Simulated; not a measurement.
Level of theory: DFT PBE, scalar-relativistic, plane waves, PAW. All cells share a 420 eV cutoff and Γ-centred k meshes spaced at most about 0.3 Å⁻¹ (about 0.25 or finer for metals, 2π included). No spin polarisation.

These are static total energies at zero pressure.

Compare these two cells of Li3Hf3Pb, each relaxed at this level.

A.

```yaml
crystal:
  lattice:
    - [5.07935, 0.00000, 0.00000]
    - [-2.53968, 4.39885, 0.00000]
    - [0.00000, 0.00000, 6.10128]
  atoms:
    - { symbol: Li, position: [0.50000, 0.00000, 0.89249] }
    - { symbol: Li, position: [0.00000, 0.50000, 0.89249] }
    - { symbol: Li, position: [0.50000, 0.50000, 0.89249] }
    - { symbol: Hf, position: [0.33333, 0.66667, 0.40622] }
    - { symbol: Hf, position: [0.66667, 0.33333, 0.40622] }
    - { symbol: Hf, position: [0.00000, 0.00000, 0.60593] }
    - { symbol: Pb, position: [0.00000, 0.00000, 0.11652] }
```

B.

```yaml
crystal:
  lattice:
    - [5.39118, 0.00000, 0.00000]
    - [2.68162, 4.68026, 0.00000]
    - [2.21639, 1.53159, 5.51019]
  atoms:
    - { symbol: Li, position: [0.00000, 0.50000, 0.50000] }
    - { symbol: Li, position: [0.50000, 0.50000, 0.50000] }
    - { symbol: Li, position: [0.00000, 0.00000, 0.50000] }
    - { symbol: Hf, position: [0.81995, 0.84254, 0.01457] }
    - { symbol: Hf, position: [0.18005, 0.15746, 0.98542] }
    - { symbol: Hf, position: [0.50000, 0.50000, 0.00000] }
    - { symbol: Pb, position: [0.50000, 0.00000, 0.50000] }
```

Task: Which form is favoured at zero pressure, and by what margin per atom?

Result: A is lower, by 53 meV/atom. A has space group P6mm (No. 183), 19.5 Å³/atom and no gap on its mesh; B has space group P-1 (No. 2), 19.9 Å³/atom and no gap. Counting all near atoms (those within 1.25 times the shortest distance at each site; a plus sign parts nearer from farther groups; a slash parts the counts of unlike sites), A has Li 4+4, Hf 14/15, Pb 14 and B has Li 8/6+4, Hf 10/12, Pb 6+4. Even the lower one lies +0.11 eV/atom against the reference forms of the elements (uncorrected), so neither is stable at this level. In A, Li is surrounded by 4 Li at 2.54 Å, 2 Pb at 2.88 Å, 2 Hf at 3.08 Å and 4 Hf at 3.31–3.46 Å; Hf on a site of symmetry 3m is surrounded by 3 Hf at 2.93 Å, 3 Hf at 3.18 Å, 6 Li at 3.31–3.46 Å and 3 Pb at 3.42 Å; Pb is surrounded by 6 Li at 2.88 Å, 2 Hf at 2.99–3.12 Å and 6 Hf at 3.42 Å; 1 more site not described. In B, around Li on its first site lie 4 Li at 2.70 Å, 2 Pb at 2.70 Å, 2 Hf at 3.03 Å and 2 Hf at 3.27 Å; Hf on a site of symmetry 1 has 1 Li at 2.85 Å, 1 Li at 3.03 Å, 6 Hf at 3.03–3.26 Å, 1 Pb at 3.07 Å and 1 Li at 3.22 Å; Pb has 6 Li at 2.70 Å and 4 Hf at 3.07–3.18 Å; 3 more sites not described. Both come from invented guesses.

These runs have no spin–orbit coupling, which can matter for Hf and Pb. Cells relaxed within their symmetry can be saddle points.
